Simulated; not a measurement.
# Polymorphs of Ge2F

These are results of DFT PBE, scalar-relativistic, plane waves, PAW, not measurements. Settings: cutoff 420 eV, Γ-centred meshes spaced at most about 0.3 Å⁻¹, and about 0.25 Å⁻¹ or finer for metals (2π included), Gaussian smearing. No spin polarisation.

Energies over the elements count from the elements' standard structures at the same level (F₂ as a molecule), with no fitted energy shifts.

All energies are static (0 K, no zero-point motion). Larger cells and other orderings weren't all tried, so the list isn't exhaustive. Weakly bound directions are ill-defined at this level, which has no dispersion term (P4_2/nmc, Fmmm, P4_2/mnm), and this can change margins and order among such cells. In Immm, Fmmm, P6/mmm, Fm-3m an odd number of electrons in the primitive cell allows no gap without spin; a larger cell or a magnetic state could open one.

Invented guesses were relaxed alike, and ends that match in structure were merged. ΔE counts from the first row. Coordination counts F atoms around Ge (those within 1.25 times the shortest such distance or 1.15 times the sum of covalent radii; the shortest distance is added where it is long for a bond). The ends were matched against large subsets of the Crystallography Open Database and the Materials Project, so a missing match doesn't prove that a structure is unreported.

| # | reached from | type and space group | atoms | Å³/atom | coordination | ΔE (meV/atom) | gap on mesh (eV) | in databases |
| --- | --- | --- | --- | --- | --- | --- | --- | --- |
| 1 | Te2Au type (C2/m), changed on relaxing | Immm (No. 71) | 3 | 17.3 | Ge 1 | 0 | 0.00 | no match |
| 2 | ZnCl2 type (P4_2/nmc) | P4_2/nmc (No. 137) | 6 | 16.7 | Ge 2 from 2.4 Å | 99 | 0.00 | no match |
| 3 | Mo2Rh type (Fmmm) | Fmmm (No. 69) | 3 | 16.3 | Ge 2 from 2.4 Å | 148 | 0.00 | no match |
| 4 | HfB2 type (P6/mmm) | P6/mmm (No. 191) | 3 | 16.1 | Ge 6 from 2.9 Å | 215 | 0.00 | no match |
| 5 | VF2 type (P4_2/mnm) | P4_2/mnm (No. 136) | 6 | 19.6 | Ge 1 | 462 | 0.00 | no match |
| 6 | random cell | anti-fluorite, Fm-3m (No. 225) | 3 | 18.1 | Ge 4 from 2.6 Å | 570 | 0.00 | no match |

The lowest: Space group Immm (No. 71), orthorhombic, a = 2.917 Å, b = 4.884 Å, c = 7.286 Å. Around Ge lies 1 F at 2.07 Å; F is surrounded by 2 Ge at 2.07 Å. Its energy over the elements is −0.67 eV/atom. Whether it is stable depends on the other phases of the system, which aren't compared here. An observed structure of this formula, if there is one, may be missing.

```
CELL_PARAMETERS angstrom
-1.45862 2.44212 3.64314
1.45862 -2.44212 3.64314
1.45862 2.44212 -3.64314
ATOMIC_POSITIONS crystal
Ge 0.71634 0.71634 0.00000
Ge 0.28366 0.28366 0.00000
F 0.00000 0.00000 0.00000
```

The second: Space group P4_2/nmc (No. 137), tetragonal, a = 2.792 Å, c = 12.830 Å. Ge has 2 F at 2.38 Å; F is surrounded by 4 Ge at 2.38 Å and 4 F at 2.79 Å. Counting F atoms around Ge, the first has Ge 1 and the second has Ge 2 from 2.4 Å. Cells relaxed within their symmetry can be saddle points. Some types were kept out of the candidates beforehand, so the set may lack a known form.
